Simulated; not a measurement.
## Cs, omega (AlB2-type): geometry optimisation

Theory: DFT, r2SCAN, plane waves (500 eV) with PAW, scalar-relativistic. The PAW files were generated under PBE, with cores re-solved for the functional.

k-point mesh 5×5×6, Fermi-Dirac smearing 0.1 eV, no spin polarisation. Cell and atoms relax.

Starting structure:

```yaml
crystal:
  lattice:
    - [8.5460026433, 0.0, 0.0]
    - [-4.2730013217, 7.4010553899, 0.0]
    - [0.0, 0.0, 5.2386996204]
  atoms:
    - { symbol: Cs, position: [0.0, 0.0, 0.0] }
    - { symbol: Cs, position: [0.3333333333, 0.6666666667, 0.5] }
    - { symbol: Cs, position: [0.6666666667, 0.3333333333, 0.5] }
hamiltonian:
  xc: r2scan
  pseudopotentials:
    kind: paw
    paw:
      Cs: "pseudopotentials/Cs.paw"
basis:
  ecutwfc: 500
  fft_grid_basis: typed
kpoints:
  mp_grid: { grid: [5, 5, 6], shift: [0, 0, 0] }
magnetization:
  spin_polarized: false
scf:
  occupations: { method: fermi_dirac, width: 0.1 }
relax:
  max_steps: 60
  f_tol: 0.01
  cell: {}
```

Q: What cell does the relaxation end in?

A: P6/mmm with a = 8.960 Å, c = 5.355 Å (c/a = 0.598); 124.11 Å³ per atom against 110.45 at the start (12.4 %).

Q: How much energy does the relaxation gain?

A: 10.7 meV per atom.

Cost: the r2SCAN relaxation behind this (3 atoms in its input) needed 2.7 min of wall time on one thread of Intel Xeon Platinum 8259CL (Skylake/Cascade Lake). Launch command: `dft run input.yaml --threads 1 --pin off --max-ram 3584MiB --backend cpu --events-out ev --progress --plain --runs-dir out`. The host was shared with other jobs. The program was a development build.
